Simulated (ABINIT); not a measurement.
# CuF2 (C2/m) in ABINIT: single point with LDA

Aim: the single point of CuF2 with LDA.

Program: ABINIT 10.8.3 (patched build). These are calculated values, not measurements. Logs are shortened: lines on timing, memory, paths and dates and some standing lists are left out, and cuts for length are marked. The log counts tension as positive stress, the text compression.

### 1 The crystal as given

Symmetry: C2/m, No. 12, monoclinic system. Conventional cell: a = 5.188 Å, b = 3.180 Å, c = 3.658 Å, α = 90.00°, β = 90.04°, γ = 90.00°. Around Cu (site symmetry 2/m) lie 6 F at 1.93 to 2.14 Å. F (site symmetry m) has 3 Cu at 1.93 to 2.14 Å as nearest neighbours.

The cell comes from a database or a generator and needn't be the stable form of this composition.

### 2 Single point, LDA

Contents of run.abi:

```
# Pseudopotentials
pp_dirpath "./"
pseudos "Cu.upf, F.upf"

# Structure
acell 3*1.0
rprim
     4.9018472197    -3.0049298557     0.0000000000
     4.9018472197     3.0049298557     0.0000000000
    -0.0048259259     0.0000000000     6.9126324880
ntypat 2
znucl 29 9
natom 3
typat 1 2 2
xred
     0.0000000000     0.0000000000     0.0000000000
     0.6879000000     0.6879000000     0.2889000000
     0.3121000000     0.3121000000     0.7111000000
chkprim 0
chksymtnons 0
tolsym 1.0e-6

# Plane-wave basis
ecut 46.0

# k points
kptopt 1
ngkpt 8 8 5
nshiftk 1
shiftk 0.0 0.0 0.0

# Exchange and correlation
ixc 7

# Bands and occupations
nband 21
occopt 3
tsmear 0.05 eV

# SCF cycle
nstep 100
tolvrs 1.0e-10

# Output
iomode 3
prtwf 0
prteig 0
prtebands 0
enunit 1
prtden 1
prtvha 1
prtvclmb 1
prtpot 1
prtelf 1
```

Potentials or basis: PseudoDojo NC SR LDA v0.4.1 standard.

On the command line:

```console
$ mpirun --bind-to none -np 4 abinit run.abi > log 2>&1
```

run.abo:

```text
.Version 10.8.3 of ABINIT
 Symmetries : space group C2/m (# 12); Bravais mC (1-face-center monocl.)
================================================================================
 Values of the parameters that define the memory need of the present run
     intxc =       0    ionmov =       0      iscf =       7    lmnmax =       6
     lnmax =       6     mgfft =      45  mpssoang =       3    mqgrid =    3001
     natom =       3  nloc_mem =       1    nspden =       1   nspinor =       1
    nsppol =       1      nsym =       4    n1xccc =    2501    ntypat =       2
    occopt =       3   xclevel =       1
       mpw =        3059          nfft =       58320          nkpt =          93
================================================================================
================================================================================

--------------------------------------------------------------------------------
------------- Echo of variables that govern the present computation ------------
--------------------------------------------------------------------------------
 -outvars: echo values of preprocessed input variables --------
            acell      1.0000000000E+00  1.0000000000E+00  1.0000000000E+00 Bohr
              amu      6.35460000E+01  1.89984032E+01
          chkprim           0
      chksymtnons           0
             ecut      4.60000000E+01 Hartree
           enunit           1
                       outvar_i_n : Printing only first  50 k-points.
              ixc           7
                       outvar_i_n : Printing only first  50 k-points.
         kptrlatt        8    0    0      0    8    0      0    0    5
          kptrlen      3.45631709E+01
            natom           3
            nband          21
            ngfft          36      36      45
             nkpt          93
            nstep         100
             nsym           4
           ntypat           2
                       prtocc : prtvol=0, do not print more k-points.
           occopt           3
        prtebands           0
           prteig           0
           prtelf           1
           prtpot           1
         prtvclmb           1
           prtvha           1
            prtwf           0
            rprim      4.9018472197E+00 -3.0049298557E+00  0.0000000000E+00
                       4.9018472197E+00  3.0049298557E+00  0.0000000000E+00
                      -4.8259259000E-03  0.0000000000E+00  6.9126324880E+00
          spgroup          12
           tolsym      1.00000000E-06
           tolvrs      1.00000000E-10
           tsmear      1.83746611E-03 Hartree
            typat      1  2  2
                       outvars : Printing only first  50 k-points.
           xangst      0.0000000000E+00  0.0000000000E+00  0.0000000000E+00
                       3.5680129001E+00 -3.0029703240E-18  1.0567983891E+00
                       1.6173250064E+00  3.5822330257E-18  2.6012091884E+00
            xcart      0.0000000000E+00  0.0000000000E+00  0.0000000000E+00
                       6.7425671949E+00 -5.6747914765E-18  1.9970595258E+00
                       3.0563013186E+00  6.7694393378E-18  4.9155729622E+00
             xred      0.0000000000E+00  0.0000000000E+00  0.0000000000E+00
                       6.8790000000E-01  6.8790000000E-01  2.8890000000E-01
                       3.1210000000E-01  3.1210000000E-01  7.1110000000E-01
            znucl       29.00000    9.00000

================================================================================

 chkinp: Checking input parameters for consistency.

================================================================================
== DATASET  1 ==================================================================

--- !DatasetInfo
iteration_state: {dtset: 1, }
dimensions: {natom: 3, nkpt: 93, mband: 21, nsppol: 1, nspinor: 1, nspden: 1, mpw: 3059, }
cutoff_energies: {ecut:  46.0, pawecutdg:  -1.0, }
electrons: {nelect:   3.30000000E+01, charge:   0.00000000E+00, occopt:   3.00000000E+00, tsmear:   1.83746611E-03, }
meta: {optdriver: 0, ionmov: 0, optcell: 0, iscf: 7, paral_kgb: 0, }
...

 Exchange-correlation functional for the present dataset will be:
  LDA: Perdew-Wang 92 LSD fit to Ceperley-Alder data - ixc=7
  J.P.Perdew and Y.Wang, PRB 45, 13244 (1992)

 Real(R)+Recip(G) space primitive vectors, cartesian coordinates (Bohr,Bohr^-1):
 R(1)=  4.9018472 -3.0049299  0.0000000  G(1)=  0.1020024 -0.1663932  0.0000712
 R(2)=  4.9018472  3.0049299  0.0000000  G(2)=  0.1020024  0.1663932  0.0000712
 R(3)= -0.0048259  0.0000000  6.9126325  G(3)=  0.0000000  0.0000000  0.1446627
 Unit cell volume ucvol=  2.0364210E+02 bohr^3
 Angles (23,13,12)=  9.00341023E+01  9.00341023E+01  6.30182513E+01 degrees

 getcut: wavevector=  0.0000  0.0000  0.0000  ngfft=  36  36  45
         ecut(hartree)=     46.000   => boxcut(ratio)=   2.05091

--- Pseudopotential description ------------------------------------------------
[... 46 lines left out ...]
   Integrated=    5.4205E+01

--------------------------------------------------------------------------------
 End of ELF section

 Cartesian components of stress tensor (hartree/bohr^3)
  sigma(1 1)=  2.29931490E-04  sigma(3 2)=  0.00000000E+00
  sigma(2 2)=  8.77716434E-05  sigma(3 1)= -4.87249771E-05
  sigma(3 3)=  1.48784418E-04  sigma(2 1)=  0.00000000E+00

--- !ResultsGS
iteration_state: {dtset: 1, }
comment   : Summary of ground state results
lattice_vectors:
- [  4.9018472,  -3.0049299,   0.0000000, ]
- [  4.9018472,   3.0049299,   0.0000000, ]
- [ -0.0048259,   0.0000000,   6.9126325, ]
lattice_lengths: [   5.74958,    5.74958,    6.91263, ]
lattice_angles: [ 90.034,  90.034,  63.018, ] # degrees, (23, 13, 12)
lattice_volume:   2.0364210E+02
convergence: {deltae:  2.501E-12, res2:  6.453E-12, residm:  7.731E-05, diffor: null, }
etotal    :  -2.38573844E+02
entropy   :   0.00000000E+00
fermie    :   1.28863157E-01
cartesian_stress_tensor: # hartree/bohr^3
- [  2.29931490E-04,   0.00000000E+00,  -4.87249771E-05, ]
- [  0.00000000E+00,   8.77716434E-05,   0.00000000E+00, ]
- [ -4.87249771E-05,   0.00000000E+00,   1.48784418E-04, ]
pressure_GPa:  -4.5748E+00
xred      :
- [  0.0000E+00,   0.0000E+00,   0.0000E+00, Cu]
- [  6.8790E-01,   6.8790E-01,   2.8890E-01,  F]
- [  3.1210E-01,   3.1210E-01,   7.1110E-01,  F]
cartesian_forces: # hartree/bohr
- [  2.89120579E-19,   2.89120579E-19,  -0.00000000E+00, ]
- [ -3.95398906E-03,  -4.68244079E-19,  -3.42914744E-02, ]
- [  3.95398906E-03,   1.79123500E-19,   3.42914744E-02, ]
force_length_stats: {min:   4.08878244E-19, max:   3.45186796E-02, mean:   2.30124531E-02, }
...

 Integrated electronic density in atomic spheres:
 ------------------------------------------------
 Atom  Sphere_radius  Integrated_density
    1        2.00000         17.16791562
    2        2.00000          7.00384786
    3        2.00000          7.00384786
================================================================================

 ----iterations are completed or convergence reached----

 Mean square residual over all n,k,spin=   11.582E-08; max=  77.306E-06
 reduced coordinates (array xred) for    3 atoms
       0.000000000000      0.000000000000      0.000000000000
       0.687900000000      0.687900000000      0.288900000000
       0.312100000000      0.312100000000      0.711100000000
 rms dE/dt=  1.1248E-01; max dE/dt=  2.3703E-01; dE/dt below (all hartree)
    1       0.000000000000      0.000000000000      0.000000000000
    2       0.019381850266      0.019381850266      0.237025278147
    3      -0.019381850266     -0.019381850266     -0.237025278147

 cartesian coordinates (angstrom) at end:
    1      0.00000000000000     0.00000000000000     0.00000000000000
    2      3.56801290008719    -0.00000000000000     1.05679838914428
    3      1.61732500637418     0.00000000000000     2.60120918837139

 cartesian forces (hartree/bohr) at end:
    1      0.00000000000000     0.00000000000000    -0.00000000000000
    2     -0.00395398905707    -0.00000000000000    -0.03429147437201
    3      0.00395398905707     0.00000000000000     0.03429147437201
 frms,max,avg= 1.6272262E-02 3.4291474E-02   0.000E+00  0.000E+00  0.000E+00 h/b

 cartesian forces (eV/Angstrom) at end:
    1      0.00000000000000     0.00000000000000    -0.00000000000000
    2     -0.20332229223094    -0.00000000000000    -1.76333851021592
    3      0.20332229223094     0.00000000000000     1.76333851021592
 frms,max,avg= 8.3675334E-01 1.7633385E+00   0.000E+00  0.000E+00  0.000E+00 e/A
 length scales=  1.000000000000  1.000000000000  1.000000000000 bohr
              =  0.529177210544  0.529177210544  0.529177210544 angstroms
 Fermi (or HOMO) energy (eV) =   3.50655   Average Vxc (eV)= -12.24750
 Eigenvalues (   eV  ) for nkpt=  93  k points:
 kpt#   1, nband= 21, wtk=  0.00313, kpt=  0.0000  0.0000  0.0000 (reduced coord)
-107.26811  -65.40775  -64.99338  -64.95040  -19.50901  -17.82419   -2.56578   -1.56966
  -1.51683    0.19525    0.89441    1.38750    2.03556    2.07341    2.52993    3.24505
   3.44636    6.47953   13.11975   18.31498   19.72915
 prteigrs : prtvol=0 or 1, do not print more k-points.

--- !EnergyTerms
iteration_state     : {dtset: 1, }
comment             : Components of total free energy in Hartree
kinetic             :  1.19255975386143E+02
hartree             :  8.09028763999124E+01
xc                  : -3.37429387406726E+01
Ewald energy        : -1.40624078832865E+02
psp_core            :  5.12880617376583E+00
local_psp           : -2.30377969283546E+02
non_local_psp       : -3.91144758848511E+01
internal            : -2.38571804782113E+02
'-kT*entropy'       : -2.03970671344489E-03
total_energy        : -2.38573844488827E+02
total_energy_eV     : -6.49192503057408E+03
band_energy         : -2.45325907180029E+01
...

 Cartesian components of stress tensor (hartree/bohr^3)
  sigma(1 1)=  2.29931490E-04  sigma(3 2)=  0.00000000E+00
  sigma(2 2)=  8.77716434E-05  sigma(3 1)= -4.87249771E-05
  sigma(3 3)=  1.48784418E-04  sigma(2 1)=  0.00000000E+00

-Cartesian components of stress tensor (GPa)         [Pressure= -4.5748E+00 GPa]
- sigma(1 1)=  6.76481799E+00  sigma(3 2)=  0.00000000E+00
- sigma(2 2)=  2.58233090E+00  sigma(3 1)= -1.43353832E+00
- sigma(3 3)=  4.37738871E+00  sigma(2 1)=  0.00000000E+00

== END DATASET(S) ==============================================================
================================================================================

 -outvars: echo values of variables after computation  --------
            acell      1.0000000000E+00  1.0000000000E+00  1.0000000000E+00 Bohr
           etotal     -2.3857384449E+02
            fcart      2.8912057933E-19  2.8912057933E-19 -0.0000000000E+00
                      -3.9539890571E-03 -4.6824407940E-19 -3.4291474372E-02
                       3.9539890571E-03  1.7912350007E-19  3.4291474372E-02
            rprim      4.9018472197E+00 -3.0049298557E+00  0.0000000000E+00
                       4.9018472197E+00  3.0049298557E+00  0.0000000000E+00
                      -4.8259259000E-03  0.0000000000E+00  6.9126324880E+00
           strten      2.2993149000E-04  8.7771643408E-05  1.4878441817E-04
                       0.0000000000E+00 -4.8724977052E-05  0.0000000000E+00
           xangst      0.0000000000E+00  0.0000000000E+00  0.0000000000E+00
                       3.5680129001E+00 -3.0029703240E-18  1.0567983891E+00
                       1.6173250064E+00  3.5822330257E-18  2.6012091884E+00
             xred      0.0000000000E+00  0.0000000000E+00  0.0000000000E+00
                       6.8790000000E-01  6.8790000000E-01  2.8890000000E-01
                       3.1210000000E-01  3.1210000000E-01  7.1110000000E-01
 Calculation completed.
```

Wall time 2.5 min (4 MPI ranks of Intel Xeon at 2.50GHz (Skylake/Cascade Lake), shared host); peak memory 0.36 GiB.

What came out:

```yaml
Free_energy: -6491.9250 eV
Pressure: -4.6 GPa
Largest_force: 1.775 eV/Å
Band_gap_on_the_k_mesh: none (metal or under the smearing width)
Valence_electrons_inside_the_program's_atomic_spheres: Cu 17.17; F 7.00
```

Forces on the atoms (eV/Å):
```
Cu   0.000  0.000  0.000
F   -0.203  0.000 -1.763
F    0.203  0.000  1.763
```

Stress tensor (GPa, compression positive):
```
-6.76  0.00  1.43
 0.00 -2.58  0.00
 1.43  0.00 -4.38
```

Caveat: an odd number of electrons without spin polarisation forces a metal; a magnetic or distorted state may lie lower; the run has no spin polarisation; semilocal functionals often make such compounds metallic where correlation or magnetic order opens a gap, which also shifts bond lengths. With open d or f shells a metallic result of LDA can be an artefact of self-interaction; +U or a hybrid may open a gap.
